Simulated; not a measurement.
**Two states of MnBr2**

```yaml
crystal:
  lattice:
    - [5.80619, 3.30978, -0.06275]
    - [-1.93507, 3.30921, -0.00132]
    - [-0.04977, -0.03121, 6.41044]
  atoms:
    - { symbol: Br, position: [0.98633, 0.02331, 0.00719] }
    - { symbol: Mn, position: [0.52385, 0.49631, 0.97088] }
    - { symbol: Br, position: [0.15547, 0.51753, 0.26955] }
    - { symbol: Mn, position: [0.62671, 0.05256, 0.26497] }
    - { symbol: Br, position: [0.37399, 0.95474, 0.78792] }
    - { symbol: Br, position: [0.83732, 0.47216, 0.69892] }
```

Method: PBE, with U_eff = 5.49 eV on Mn d (all-electron-ortho-atomic projectors); PAW, plane waves to 420 eV, 3×5×3 (shifted by 0, 0, 0.5 steps) mesh, methfessel-paxton occupations (width 0.0329 eV), atoms fixed. The cell carries a charge of -1 e on a uniform background.

State A: Mn2 up, Mn4 down (collinear spin). State B: Mn2 up, Mn4 up (collinear spin).

Task: Which state is lower, and how do they differ?

Result: State A is lower by 55.8 meV an atom at zero smearing.

```json
{"state": "A", "free energy (meV/atom)": "0.0", "largest moment in a small sphere (μB)": "4.60", "net moment (μB/cell)": "0.71", "gap on mesh (eV)": "metal", "pressure (GPa)": "n/a", "largest force (eV/Å)": "2.56"}
{"state": "B", "free energy (meV/atom)": "55.8", "largest moment in a small sphere (μB)": "4.58", "net moment (μB/cell)": "9.39", "gap on mesh (eV)": "metal", "pressure (GPa)": "n/a", "largest force (eV/Å)": "2.66"}
```

Origin: a cell with a point defect, so it need not be a known compound. Caveats: another magnetic order, which this cell may not hold, can open a gap; the k mesh is coarse if the cell is a metal; atoms or cell far from equilibrium; charged cell with a uniform background.

Of two timed runs behind this (inputs of 6 atoms), the shorter took 78 s of wall time and the longer 94 s, on one thread (processor not recorded). The program was a development build.
